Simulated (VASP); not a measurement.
Write the native input for VASP 6.6.1 that does the following.

```
Task                   : single point
Functional             : PBE
Dispersion             : D3(BJ)
Potentials or basis    : VASP PAW PBE potentials, release 64 (In_d, As, H)
Cutoff                 : 520 eV
k mesh                 : 9 × 9 × 1
Occupations            : gaussian, width 0.02 eV
Spin                   : no spin polarisation
Dipole correction      : yes
Further INCAR settings : ALGO = Normal; EDIFF = 1e-06; NBANDS = 18
```

The structure of InAsH2 lies in POSCAR:

```
InAsH2
1.0
    4.3585721762      0.0000000000      0.0000000000
   -2.1792860881      3.7746342288      0.0000000000
    0.0000000000      0.0000000000     32.0000000000
In As H
1 1 2
Direct
    0.3333333333      0.6666666667      0.5135866398
    0.6666666667      0.3333333333      0.4866499114
    0.3333333333      0.6666666667      0.5677775863
    0.6666666667      0.3333333333      0.4391733624
```

The cell was built by a generator and needn't be a form met in nature.

One way to write it, as run:

INCAR

```
ALGO     = Normal         # electronic algorithm
DIPOL    = 0.5 0.5 0.502
EDIFF    = 1E-6           # SCF threshold, eV
ENCUT    = 520            # plane-wave cutoff, eV
GGA      = PE             # functional
IDIPOL   = 3            
ISIF     = 2              # what is computed and relaxed
ISMEAR   = 0              # smearing method
IVDW     = 12             # dispersion correction
LASPH    = True           # aspherical terms in the spheres
LCHARG   = False          # write CHGCAR
LDIPOL   = True         
LREAL    = False          # projectors in reciprocal space
LWAVE    = False          # write WAVECAR
NBANDS   = 18             # bands
NELM     = 100            # most SCF steps
PREC     = Accurate       # precision mode
SIGMA    = 0.02           # smearing width, eV
```

KPOINTS

```
k-points
0
Gamma
  9 9 1
```

Potentials or basis: VASP PAW PBE potentials, release 64 (In_d, As, H).

Command:

```console
$ cat potpaw_PBE.64/In_d/POTCAR potpaw_PBE.64/As/POTCAR potpaw_PBE.64/H/POTCAR > POTCAR
$ mpirun -np 1 vasp_std > vasp.out
```

Results of the run:

```yaml
Largest_force: 0.081 eV/Å
Band_gap_on_the_k_mesh: 1.42 eV, direct
Dispersion_energy_per_atom: -0.087 eV
```

Caveat: spin-orbit coupling is left out, which moves the levels of the heavy elements.

Run time: 2 min on 1 thread of Intel(R) Xeon(R) 6975P-C (Granite Rapids) (shared host), peak memory 0.6 GiB.
